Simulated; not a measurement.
Input

```yaml
crystal:
  lattice:
    - [3.2318821451, 0.0, 0.0]
    - [-1.6159410725, 2.7988920397, 0.0]
    - [0.0, 0.0, 5.1741041053]
  atoms:
    - { symbol: Zr, position: [0.3333333333, 0.6666666667, 0.25] }
    - { symbol: Zr, position: [0.6666666667, 0.3333333333, 0.75] }
hamiltonian:
  xc: pbe
  pseudopotentials:
    kind: paw
    paw:
      Zr: "pseudopotentials/Zr.paw"
basis:
  ecutwfc: 420
  fft_grid_basis: typed
kpoints:
  mp_grid: { grid: [9, 9, 5], shift: [0, 0, 0] }
magnetization:
  spin_polarized: false
scf:
  occupations: { method: fermi_dirac, width: 0.1 }
  lower_state_search: "off"
output:
  stress: true
  write_density: true
  write_potential: true
  elf: true
  volumetric_format: npy
```

Output

```
Engine: dft, x86_64-unknown-linux-gnu
Pseudopotentials: kind: paw
Pseudopotential: Zr, paw, valence charge 12, recommended cutoff 420 eV (normal) 
Functional definition: PBE
  parameter kappa = 0.804
  parameter beta = 0.06672455060314922
  exchange = pbe_x(kappa = kappa, mu = beta*pi^2/3)
  correlation = pbe_c(beta = beta)
Crystal: 2 atoms, lattice volume = 46.803 Å³
Basis set: ecut = 420 eV, 941 PW (Γ)
Bands: 16, of which v1, the nominal top of the filled ones, is band 12 counted from 1 (11 counted from 0)
Symmetry: 24 space group operations
Space group: P63/mmc (ITA 194), of the structure as read, at distance tolerance 3.6e-5 Å
k-points: 36 of 405
Non-local potential: Zr, projectors of the file, l = 0: 3, l = 1: 2, l = 2: 2, l = 3: 2
PAW form: soft (Blöchl's): semilocal exchange-correlation on the pseudo side does not see the compensation charge
PAW one-centre angular grid: Zr, 590 points (default); XC on 64 Gauss nodes
Initial density: superposition of atomic densities (neutral atoms: chi_scale 0, normalization atom), corrected by the library's trained network
Initial wavefunctions: pseudopotential atomic-orbital guess
Functional: x = pbe(κ = 0.804, μ = 0.2195149727645171), c = pbe(β = 0.06672455060314922)
SCF iter   1: F=—  HF=-8367.708884 eV  |F-HF|=—  |Δ(HF+E_count)|=         —  Δρ=2.79e-3  dr2=1.44e-3  ethr=1.77e-3  ⟨swp⟩=4.8  Hψ=2442  notcnv=0
SCF iter   2: F=—  HF=-8367.708243 eV  |F-HF|=—  |Δ(HF+E_count)|=   6.41e-4  Δρ=1.68e-3  dr2=5.66e-4  ethr=6.01e-6  ⟨swp⟩=2.7  Hψ=1272  notcnv=0
SCF iter   3: F=—  HF=-8367.708560 eV  |F-HF|=—  |Δ(HF+E_count)|=   3.17e-4  Δρ=2.84e-4  dr2=2.56e-5  ethr=2.36e-6  ⟨swp⟩=3.0  Hψ=1039  notcnv=0
SCF iter   4: F=—  HF=-8367.708553 eV  |F-HF|=—  |Δ(HF+E_count)|=   6.94e-6  Δρ=1.13e-4  dr2=4.63e-6  ethr=1.06e-7  ⟨swp⟩=2.3  Hψ=944  notcnv=0
iter 5 did not close the SCF: its close was put off for the readings that it lacked (scf_convergence_deferred on its scf_iter line)
SCF iter   5: F=-8367.708552 eV  HF=-8367.708552 eV  |F-HF|=5.32e-9  |Δ(HF+E_count)|=   6.09e-7  Δρ=1.46e-5  dr2=6.60e-8  ethr=1.93e-8  ⟨swp⟩=2.8  Hψ=1043  notcnv=0
SCF iter   6: F=-8367.708552 eV  HF=-8367.708552 eV  |F-HF|=1.22e-9  |Δ(HF+E_count)|=   7.01e-9  Δρ=3.05e-6  dr2=3.11e-9  ethr=2.75e-10  ⟨swp⟩=4.9  Hψ=3222  notcnv=0
SCF 1 converged in 6 iterations: F = -8367.708552 eV  dr2 = 3.11e-9
SCF converged after 6 iterations
Free energy (F): -8367.708552 eV
Harris-Foulkes:  -8367.708552 eV  (|F-HF|=1.22e-9)
Internal energy: -8367.643368 eV  (E = F + TS)
E sigma→0 (E₀):  -8367.675960 eV
Entropy (-TS):   -0.065184 eV (-32.592 meV/atom)
Fermi energy:    13.889330 eV
--- Per-component energies (eV) ---
  E_band       = -195.703265
  E_kinetic    = 664.979970
  E_local      = -1258.609319  (includes V_loc(G=0)·N_el)
  E_nonlocal   = 161.050206
  E_hartree    = 389.580179
  E_xc         = -322.809510
  E_vxc        = -381.172961  (∫ρ·V_xc dr)
  E_paw        = -5908.234450  (= ΣΔE_a)
  E_vpaw       = -161.110056  (= ΣTr[D̂ρ^β])
  E_aug_tail   = 0.000049  (compensation charges beyond the density's cutoff)
  E_ewald      = -2093.600492
  E_smearing   = -0.065184  (= −TS)
  E_closure    = 0.000000  (closes the sum)
  Σ components = -8367.708552   (vs F -8367.708552, Δ=0.00e0)
--- Stress (GPa, compression-positive) ---
       -0.129119      -0.000000       0.000000
       -0.000000      -0.129119       0.000000
        0.000000       0.000000       0.128869
  P = ⅓ Tr σ = -0.0431 GPa (-0.431 kbar)
--- Band table (eV; the first three rows and the last of 36) ---
  k-point 0: bands = ["-34.9052", "-34.7566", "-13.4197", "-12.5665", "-12.5665", "-12.4385", "-12.4308", "-12.4308", "8.2830", "10.9051", "14.7929", "14.7929", "14.8911", "15.0355", "15.4690", "15.4690"]
  k-point 1: bands = ["-34.8913", "-34.7710", "-13.3315", "-12.5537", "-12.5537", "-12.5383", "-12.4439", "-12.4439", "8.6080", "10.8576", "14.5061", "14.6473", "14.6646", "14.6646", "15.2465", "15.2465"]
  k-point 2: bands = ["-34.8544", "-34.8085", "-13.0956", "-12.7931", "-12.5200", "-12.5200", "-12.4780", "-12.4780", "9.4635", "10.4205", "13.9229", "14.1342", "14.6246", "14.6246", "14.8543", "14.8543"]
  k-point 35: bands = ["-34.7363", "-34.7363", "-13.1816", "-13.1816", "-13.0202", "-12.9245", "-12.6098", "-12.6098", "12.4728", "12.5076", "12.5076", "12.7751", "13.9061", "13.9061", "15.7192", "16.3519"]
```

Launched by

```sh
dft run input.yaml --threads 1 --pin off --max-ram 3584MiB --backend cpu --events-out ev --progress --plain --runs-dir out
```

On 1 thread of Intel(R) Xeon(R) Platinum 8259CL CPU @ 2.50GHz (Skylake/Cascade Lake) (shared host) this took about 2.2 s of wall time and 2.2 s of CPU time.
